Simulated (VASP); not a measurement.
# Ti: convergence, band structure

Ti, P6_3/mmc (no. 194), 2 atoms in the cell. PBE; PAW potentials Ti_sv (PBE set). VASP 6.6.1.

Wanted: band energies at the path's corners within 0.1 eV.

What the run is for: bands; Route: KPOINTS_OPT.

Caution: the series after EDIFF ran at its loose choice, so their scatter is partly unfinished convergence.

Band energies at the path's corners: the two highest filled and two next bands alone, counted from the Fermi level of the mesh, whose own shifts they hold.

POSCAR:
```
Ti
1.0
    2.9500000000      0.0000000000      0.0000000000
   -1.4750000000      2.5547749412      0.0000000000
    0.0000000000      0.0000000000      4.6800000000
Ti
2
Direct
    0.6666666667      0.3333333333      0.7500000000
    0.3333333333      0.6666666667      0.2500000000
```

The series start from Plane-wave cutoff (eV): 320; Smearing width (eV): 0.1; k-point mesh: 12 × 12 × 7; Electronic threshold (eV): 1e-6; Precision mode (PREC): Accurate; Bands in all (NBANDS): 27; Aspherical gradient terms in the spheres (LASPH): yes; Highest l that the mixer handles (LMAXMIX): 4. Each series keeps the choices made before it, and each single choice may use up half of a tolerance.

## Plane-wave cutoff (eV)

| Plane-wave cutoff (eV) | Band energies at the path's corners, largest deviation (eV) | Time (s) |
|---|---|---|
| 220 | 0.03 | 13 |
| 280 | 0.01 | 16 |
| 320 | 0.01 | 26 |
| 360 | 0.01 | 30 |
| 440 | 0.00 | 37 |
| 550 (reference) | 0.00 | 41 |

Chosen: 220, the loosest value from which every tighter one stays within half of the tolerance.

## Smearing width (eV)

| Smearing width (eV) | Band energies at the path's corners, largest deviation (eV) | Time (s) |
|---|---|---|
| 0.4 | 0.03 | 14 |
| 0.3 | 0.01 | 14 |
| 0.2 | 0.00 | 14 |
| 0.15 | 0.01 | 14 |
| 0.1 | 0.01 | 13 |
| 0.05 (reference) | 0.00 | 13 |

Chosen: 0.4.

These runs use the 12 × 12 × 7 mesh, and narrower widths need denser meshes.

## k-point mesh

| k-point mesh | Band energies at the path's corners, largest deviation (eV) | Time (s) |
|---|---|---|
| 5 × 5 × 3 | 0.02 | 7.5 |
| 6 × 6 × 3 | 0.02 | 8.0 |
| 8 × 8 × 4 | 0.01 | 9.9 |
| 9 × 9 × 5 | 0.00 | 10 |
| 12 × 12 × 7 | 0.00 | 14 |
| 14 × 14 × 8 | 0.00 | 17 |
| 17 × 17 × 9 (reference) | 0.00 | 21 |

Chosen: 5 × 5 × 3.

## Electronic threshold (eV)

| Electronic threshold (eV) | Band energies at the path's corners, largest deviation (eV) | Time (s) |
|---|---|---|
| 0.001 | 0.00 | 5.6 |
| 0.0001 | 0.00 | 6.2 |
| 1e-5 | 0.00 | 6.7 |
| 1e-6 | 0.00 | 7.5 |
| 1e-7 (reference) | 0.00 | 8.3 |

Chosen: 0.001.

## Precision mode (PREC)

| Precision mode (PREC) | Band energies at the path's corners, largest deviation (eV) | Time (s) |
|---|---|---|
| SingleN | 0.01 | 4.6 |
| Normal | 0.00 | 4.3 |
| Accurate (reference) | 0.00 | 5.6 |

Chosen: SingleN.

## Bands in all (NBANDS)

| Bands in all (NBANDS) | Band energies at the path's corners, largest deviation (eV) | Time (s) |
|---|---|---|
| 17 | 0.00 | 3.3 |
| 18 | 0.00 | 3.4 |
| 19 | 0.00 | 3.6 |
| 21 | 0.00 | 3.7 |
| 27 | 0.00 | 4.6 |
| 37 (reference) | 0.00 | 5.6 |

Chosen: 17.

## Aspherical gradient terms in the spheres (LASPH)

| Aspherical gradient terms in the spheres (LASPH) | Band energies at the path's corners, largest deviation (eV) | Time (s) |
|---|---|---|
| no | 0.00 | 2.6 |
| yes (reference) | 0.00 | 3.3 |

Chosen: no.

## Highest l that the mixer handles (LMAXMIX)

| Highest l that the mixer handles (LMAXMIX) | Band energies at the path's corners, largest deviation (eV) | Time (s) |
|---|---|---|
| 2 | 0.00 | 2.7 |
| 4 | 0.00 | 2.6 |
| 6 (reference) | 0.00 | 2.7 |

Chosen: 2.

## All choices together

| Input | Band energies at the path's corners, largest deviation (eV) | Time (s) |
|---|---|---|
| the program's defaults (naive) | 0.02 | 4.4 |
| chosen settings | 0.04 | 2.7 |
| reference settings throughout | 0.00 | 93 |

The tolerance is met.

## The input

INCAR:
```
ALGO = Normal
EDIFF = 0.001
ENCUT = 220
GGA = PE
GGA_COMPAT = F
ISMEAR = 1
LASPH = F
LCHARG = F
LMAXMIX = 2
LREAL = F
LWAVE = F
NBANDS = 17
NELM = 120
PREC = SingleN
SIGMA = 0.4
```

KPOINTS:
```
Automatic mesh
0
Gamma
  5 5 3
  0 0 0
```

KPOINTS_OPT:
```
path GMKGALHA,LM,KH
12
line-mode
reciprocal
 0.0000000000  0.0000000000  0.0000000000  G
 0.5000000000  0.0000000000  0.0000000000  M

 0.5000000000  0.0000000000  0.0000000000  M
 0.3333333333  0.3333333333  0.0000000000  K

 0.3333333333  0.3333333333  0.0000000000  K
 0.0000000000  0.0000000000  0.0000000000  G

 0.0000000000  0.0000000000  0.0000000000  G
 0.0000000000  0.0000000000  0.5000000000  A

 0.0000000000  0.0000000000  0.5000000000  A
 0.5000000000  0.0000000000  0.5000000000  L

 0.5000000000  0.0000000000  0.5000000000  L
 0.3333333333  0.3333333333  0.5000000000  H

 0.3333333333  0.3333333333  0.5000000000  H
 0.0000000000  0.0000000000  0.5000000000  A

 0.5000000000  0.0000000000  0.5000000000  L
 0.5000000000  0.0000000000  0.0000000000  M

 0.3333333333  0.3333333333  0.0000000000  K
 0.3333333333  0.3333333333  0.5000000000  H
```

Commands:
```
cat potpaw_PBE.64/Ti_sv/POTCAR > POTCAR
mpirun -np 1 vasp_std > vasp.out
```

The naive input happens to agree within the tolerance here, in 4.4 s.

The chosen input took VASP 6.6.1 2.7 s on 1 core (Intel Xeon 6975P-C (Granite Rapids)), a shared host.

## An input that fails: smearing far too wide

It runs to its end, but against the unchanged starting input it is off by 0.18 eV in the band energies at the path's corners.

Changes against the starting input:
```
- SIGMA = 0.1
- NELM = 120
+ SIGMA = 2.0
+ NELM = 63
```
